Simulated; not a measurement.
Computed with an electronic-structure code, DFT PBE, scalar-relativistic, plane waves, PAW. All cells share a 420 eV cutoff and Γ-centred k meshes spaced at most about 0.3 Å⁻¹ (about 0.25 or finer for metals, 2π included). No spin polarisation in the final relaxations.

Temperature and zero-point effects are left out.

Two forms of BeTeS were relaxed alike.

A.

Space group P4/mmm (No. 123). a = 4.776 Å, b = 4.776 Å, c = 3.702 Å, α = 90.00°, β = 90.00°, γ = 90.00°
| atom | site | symmetry | x | y | z |
| --- | --- | --- | --- | --- | --- |
| Be | 1a | 4/mmm | 0.0000 | 0.0000 | 0.0000 |
| Te | 1d | 4/mmm | 0.5000 | 0.5000 | 0.5000 |
| S | 1b | 4/mmm | 0.0000 | 0.0000 | 0.5000 |

B.

Space group P-6m2 (No. 187). a = 4.098 Å, b = 4.098 Å, c = 4.287 Å, α = 90.00°, β = 90.00°, γ = 120.00°
```csv
atom,site,symmetry,x,y,z
Be,1f,-6m2,0.6667,0.3333,0.5000
Te,1d,-6m2,0.3333,0.6667,0.5000
S,1a,-6m2,0.0000,0.0000,0.0000
```

Question: Which form is favoured at zero pressure, and by what margin per atom?

Answer: A is lower, by 24 meV/atom. A has space group P4/mmm (No. 123), 28.1 Å³/atom and no gap on its mesh; B has space group P-6m2 (No. 187), 20.8 Å³/atom and no gap. Counting S or Te atoms around Be (for each partner element, those within 1.25 times its shortest distance or 1.15 times the sum of covalent radii, where it is the nearest in units of that sum or under 1.3), A has Be 2 and B has Be 3. Even the lower one lies +0.42 eV/atom against the reference forms of the elements (uncorrected), so neither is stable at this level. Both come from invented guesses. A third cell relaxed alike, in P4/nmm, lies 0.87 eV/atom below the lower of the two.

No dispersion correction is applied, so the spacing and binding between layers, chains or molecules are poorly described (P4/mmm, P-6m2), and this can change margins and order among such cells. These runs have no spin–orbit coupling, which can matter for Te. Cells relaxed within their symmetry can be saddle points.

Time and hardware: 3 of the runs behind this (PBE cell relaxation; inputs of 3 to 6 atoms) needed 55 s to 2.9 min of wall time each, on one thread of Arm Neoverse V1. Launch command: `dft run input.yaml --threads 1 --pin off --max-ram 2560MiB --backend cpu --events-out ev --progress --plain --runs-dir out`. The hosts were shared with other jobs. The program was a development build.
